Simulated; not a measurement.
These are results of DFT PBE, scalar-relativistic, plane waves, PAW, and for the lanthanide a 4f-in-core norm-conserving potential, not measurements. Settings: cutoff 630 eV, Γ-centred meshes spaced at most about 0.3 Å⁻¹, and about 0.25 Å⁻¹ or finer for metals (2π included), Gaussian smearing. No spin polarisation in the final relaxations.

All energies are static (0 K, no zero-point motion).

Two relaxed structures of Dy₃Hf:

A.

```
Dy Hf
1.0
     4.82265    0.00000    0.00000
     0.00000    4.82265    0.00000
     0.00000    0.00000    4.82265
Dy Hf
3 1
Direct
  0.00000 0.50000 0.50000
  0.50000 0.50000 0.00000
  0.50000 0.00000 0.50000
  0.00000 0.00000 0.00000
```

B.

```
Dy Hf
1.0
     6.14743    0.00000    0.00000
     0.00000    6.14743    0.00000
     0.00000    0.00000    6.14743
Dy Hf
6 2
Direct
  0.25000 0.00000 0.50000
  0.50000 0.75000 0.00000
  0.75000 0.00000 0.50000
  0.50000 0.25000 0.00000
  0.00000 0.50000 0.75000
  0.00000 0.50000 0.25000
  0.00000 0.00000 0.00000
  0.50000 0.50000 0.50000
```

Question: Which is lower in energy, and by how much?

Answer: A is lower, by 271 meV/atom. A has the Cu3Au (L1_2) type, space group Pm-3m (No. 221), 28.0 Å³/atom and no gap on its mesh; B has the A15 type, space group Pm-3n (No. 223), 29.0 Å³/atom and no gap. Counting all near atoms (those within 1.25 times the shortest distance at each site; a plus sign parts nearer from farther groups), A has Dy 12, Hf 12 and B has Dy 2+12, Hf 12. The denser one is the lower, and pressure would at first widen the difference. Even the lower one lies +0.12 eV/atom against the reference forms of the elements (uncorrected), so neither is stable at this level. In A, Dy has 4 Hf at 3.41 Å and 8 Dy at 3.41 Å; Hf is surrounded by 12 Dy at 3.41 Å. In B, Dy is surrounded by 2 Dy at 3.07 Å, 4 Hf at 3.44 Å and 8 Dy at 3.76 Å; around Hf lie 12 Dy at 3.44 Å. Both come from invented guesses. A third cell relaxed alike, in P6_3/mmc, lies 26 meV/atom below the lower of the two.

These runs have no spin–orbit coupling, which can matter for Hf. A magnetic state wasn't ruled out in cells without spin, among them Pm-3n. Cells relaxed within their symmetry can be saddle points.

The lanthanide is trivalent by construction, without f bands, f moments or other valences.

Time and hardware: 3 of the runs behind this (PBE cell relaxation; inputs of 4 to 8 atoms) took 2.1 to 13 min of wall time each, on one thread of Intel Xeon at 2.5 GHz (Skylake/Cascade Lake). Launch command: `dft run input.yaml --threads 1 --pin off --max-ram 2560MiB --backend cpu --events-out ev --progress --plain --runs-dir out`. The hosts were shared with other jobs. The program was a development build.
